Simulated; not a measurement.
Calculation for ZnPt: DFT, r2SCAN, PAW with the program's default frozen-core files, scalar-relativistic. This run: volume at 0.4 of the series' base cell.

The base volume is that of a database entry, with shape and atoms relaxed on PAW files at held volume, so it needn't be at zero pressure; the structure needn't be the stable phase, at rest or compressed.

Command: `dft run input.yaml --threads 1 --pin off --max-ram 2048MiB --backend cpu --events-out ev --progress --plain --runs-dir out` It took 12 s on 1 thread of Arm Neoverse V1, with other jobs on the host, peak memory 0.41 GiB.

```yaml
crystal:
  lattice:
    - [2.232056351, 0.0, 0.0]
    - [0.0, 2.232056351, 0.0]
    - [0.0, 0.0, 2.3115475184]
  atoms:
    - { symbol: Zn, position: [0.5, 0.5, 0.5] }
    - { symbol: Pt, position: [0.0, 0.0, 0.0] }
kpoints:
  mp_grid: { grid: [13, 13, 10] }
  band_path:
    path:
      - [0.0, 0.0, 0.0]
      - [0.0, 0.5, 0.0]
      - [0.5, 0.5, 0.0]
      - [0.0, 0.0, 0.0]
      - [0.0, 0.0, 0.5]
      - [0.0, 0.5, 0.5]
      - [0.5, 0.5, 0.5]
      - [0.0, 0.0, 0.5]
      - [0.0, 0.5, 0.0]
    npoints: 6
scf:
  occupations: { method: fermi_dirac, width: 0.05 }
hamiltonian:
  xc: r2scan
  pseudopotentials: { kind: paw }
output:
  forces: true
  stress: true
  eigenvalues: true
  efg: { contact_densities: true }
  populations: true
```

Output:

```
Pt: output.efg is read without spin–orbit coupling, which moves field gradients at and beside such atoms by some per cent and up to a factor of two; PAW files take it under magnetization.noncollinear and magnetization.spin_orbit
Engine: dft
Pseudopotentials: kind: paw
Pseudopotential: Zn, paw, valence charge 12, recommended cutoff 500 eV (meta_gga), Zn.paw
Pseudopotential: Pt, paw, valence charge 18, recommended cutoff 500 eV (meta_gga), Pt.paw
Functional definition: r2SCAN
  parameter k0 = 0.174
  parameter k1 = 0.065
  parameter a1 = 4.9479
  exchange = r2scan_x(k0 = k0, k1 = k1, a1 = a1)
  correlation = r2scan_c
Crystal: 2 atoms, lattice volume = 11.516 Å³
Basis set: ecut = 500 eV, 273 PW (Γ), exchange–correlation on 72×72×72 points (64 copies of the dense FFT grid, shifted against one another)
Bands: 19, of which v1, the nominal top of the filled ones, is band 15 counted from 1 (14 counted from 0)
Symmetry: 16 space group operations
Space group: P4/mmm (ITA 123), of the structure as read, at distance tolerance 2.3e-5 Å
k-points: 168 of 1690
Non-local potential: Zn, projectors of the file, l = 0: 2, l = 1: 2, l = 2: 3, l = 3: 1
Non-local potential: Pt, projectors of the file, l = 0: 3, l = 1: 2, l = 2: 2, l = 3: 1
PAW form: soft (Blöchl's): semilocal exchange-correlation on the pseudo side does not see the compensation charge
PAW frozen core: Zn, regenerated for the run's functional (the file was generated under x = pbe(κ = 0.804, μ = 0.2195149727645171), c = pbe(β = 0.06672455060314922))
PAW frozen core: Pt, regenerated for the run's functional (the file was generated under x = pbe(κ = 0.804, μ = 0.2195149727645171), c = pbe(β = 0.06672455060314922))
PAW one-centre angular grid: Zn, 590 points (default); XC on 261 of its mesh's 2673 points in the sphere
PAW one-centre angular grid: Pt, 590 points (default); XC on 160 Gauss nodes
Initial density: superposition of atomic densities (neutral atoms: chi_scale 0, normalization atom), corrected by the library's trained network
Initial wavefunctions: pseudopotential atomic-orbital guess
Functional: x = r2scan, c = r2scan; τ floored in thin density (d = 2e-4 eV/Å³)
SCF iter   1: F=—  HF=-15828.396954 eV  |F-HF|=—  |Δ(HF+E_count)|=         —  Δρ=1.29e-1  dr2=1.05e0  dr2_τ=9.75e-1  ethr=1.77e-3  ⟨swp⟩=5.8  Hψ=17770  notcnv=0
preconditioner: auto → none  [metal: Δε(μ)=0.132 eV  Ē_g=25.403 eV  σ=0.050 eV  W_gap=0.44  n_scr=6 (ndim 8)  ℏωp=51.3 eV  f_vac=0.000  D(μ)=0.29/eV (n_scr^D=0)  sad-step TF]
SCF iter   2: F=—  HF=-15828.350765 eV  |F-HF|=—  |Δ(HF+E_count)|=   4.62e-2  Δρ=4.58e-2  dr2=1.32e-1  dr2_τ=1.24e-2  ethr=1.77e-3  ⟨swp⟩=3.0  Hψ=7618  notcnv=0  defer=13
SCF iter   3: F=—  HF=-15828.262036 eV  |F-HF|=—  |Δ(HF+E_count)|=   8.87e-2  Δρ=2.11e-2  dr2=2.71e-2  dr2_τ=1.13e-3  ethr=4.40e-4  ⟨swp⟩=2.4  Hψ=5557  notcnv=0  defer=13
SCF iter   4: F=—  HF=-15828.249522 eV  |F-HF|=—  |Δ(HF+E_count)|=   1.25e-2  Δρ=2.75e-3  dr2=2.37e-4  dr2_τ=2.88e-5  ethr=9.04e-5  ⟨swp⟩=2.3  Hψ=5528  notcnv=0  defer=13
SCF iter   5: F=—  HF=-15828.250005 eV  |F-HF|=—  |Δ(HF+E_count)|=   4.83e-4  Δρ=4.47e-4  dr2=1.92e-5  dr2_τ=4.51e-6  ethr=7.88e-7  ⟨swp⟩=2.6  Hψ=6248  notcnv=0  defer=13
SCF iter   6: F=—  HF=-15828.250004 eV  |F-HF|=—  |Δ(HF+E_count)|=   1.49e-6  Δρ=1.45e-4  dr2=1.29e-6  dr2_τ=1.71e-7  ethr=6.40e-8  ⟨swp⟩=2.0  Hψ=5398  notcnv=0  defer=13
SCF iter   7: F=-15828.250004 eV  HF=-15828.250004 eV  |F-HF|=5.92e-9  |Δ(HF+E_count)|=   1.85e-7  Δρ=2.74e-5  dr2=3.56e-8  dr2_τ=9.41e-9  ethr=3.33e-10  ⟨swp⟩=9.0  Hψ=19934  notcnv=0
SCF 1 converged in 7 iterations: F = -15828.250004 eV  dr2 = 3.56e-8
  greatest PAW one-centre occupation: 1.016 electrons in one spin orbital (limit 2), on the Pt atom at site 1 (counted from 0), in its partial waves of l = 1
NSCF: frozen V_eff on 49 k-points
SCF converged after 7 iterations
Free energy (F): -15828.250004 eV
Harris-Foulkes:  -15828.250004 eV  (|F-HF|=5.92e-9)
Internal energy: -15828.248247 eV  (E = F + TS)
E sigma→0 (E₀):  -15828.249125 eV
Entropy (-TS):   -0.001756 eV (-0.878 meV/atom)
Fermi energy:    55.366663 eV
--- Per-component energies (eV) ---
  E_band       = 751.587649
  E_kinetic    = 877.639904
  E_local      = -1103.410624  (includes V_loc(G=0)·N_el)
  E_nonlocal   = 863.445218
  E_hartree    = 627.131807
  E_xc         = -407.122718
  E_vxc        = -438.489896  (∫ρ·V_xc dr)
  E_paw        = -11347.704908  (= ΣΔE_a)
  E_vpaw       = -729.194016  (= ΣTr[D̂ρ^β])
  E_aug_tail   = 0.000083  (compensation charges beyond the density's cutoff)
  E_vtau       = 27.339672  (kinetic-family band-sum trace: ∫τ·v_τ [+ j·A + Jᵃ·Aᵃ] dr)
  E_ewald      = -5337.812895
  E_core_change = -0.414113  (= ΣΔE_core)
  E_smearing   = -0.001756  (= −TS)
  E_closure    = -0.000000  (closes the sum)
  Σ components = -15828.250004   (vs F -15828.250004, Δ=0.00e0)
--- Forces (eV/Å), atoms counted from 1 ---
  atom   1  Zn    -0.00000000    -0.00000000     0.00000000
  atom   2  Pt     0.00000000     0.00000000     0.00000000
  max |Σ_I F_I| component: 3.16e-30 eV/Å
--- Stress (GPa, compression-positive) ---
     1599.286123       0.000000       0.000000
        0.000000    1599.286123       0.000000
        0.000000       0.000000    1599.419727
  P = ⅓ Tr σ = 1599.3307 GPa (15993.307 kbar)
--- PAW observables at the nuclei: V_zz in 10²¹ V/m², potentials from the cell's mean, atoms counted from 1 ---
  atom   1  Zn V_zz =    -2.351518   η = 0.0000   by run symmetry: allowed
            electrostatic potential = -3995.821902 V   contact ρ = 166501.595144 e/Å³
  atom   2  Pt V_zz =   +13.845675   η = 0.0000   by run symmetry: allowed
            electrostatic potential = -16165.720100 V   contact ρ = 12079617.272078 e/Å³
--- Band table (eV; the first three rows and the last of 168) ---
  k-point 0: bands = ["-52.2643", "-5.8582", "-5.5577", "-5.5577", "30.4267", "31.2470", "31.3820", "37.9810", "37.9810", "38.4331", "42.7125", "43.4408", "50.4436", "50.4436", "50.6420", "61.2421", "62.9207", "62.9207", "71.4287"]
  k-point 1: bands = ["-52.2462", "-6.0821", "-5.5474", "-5.5474", "30.9069", "31.5960", "31.7100", "38.0132", "38.0132", "38.5272", "42.3478", "43.5649", "49.4101", "49.4101", "50.4740", "60.1080", "64.2486", "64.2486", "69.8719"]
  k-point 2: bands = ["-52.1985", "-6.6469", "-5.5206", "-5.5206", "31.9173", "32.2297", "33.2443", "38.1322", "38.1322", "38.7854", "41.3218", "43.9229", "47.2532", "47.2532", "50.0242", "57.6807", "67.1377", "67.1377", "67.8263"]
  k-point 167: bands = ["-51.6114", "-7.6828", "-7.6806", "-7.3046", "34.8359", "35.1809", "35.3352", "38.2747", "38.3048", "38.3942", "40.6887", "40.9671", "52.6772", "53.2567", "58.3773", "62.5191", "63.0393", "64.2364", "71.1078"]
--- Löwdin populations: 2 sites ---
  site symbol       q [e]
     0     Zn     10.9450
     1     Pt     18.5369
  spilling = 0.017270 (of n_electrons = 30.000000)
```

populations.tsv:

```
# site	symbol	l	j	q
# orbitals = lowdin
# n_electrons = 30.000000
# spilling = 0.017270
0	Zn	0_4S	-	1.027323
0	Zn	2_3D	-	9.917661
1	Pt	0_5S	-	1.921773
1	Pt	0_6S	-	1.044383
1	Pt	1_5P	-	5.991416
1	Pt	2_5D	-	9.579331
```

Spin–orbit coupling is left out, which matters for the heavy atoms. The PAW files were made under PBE.
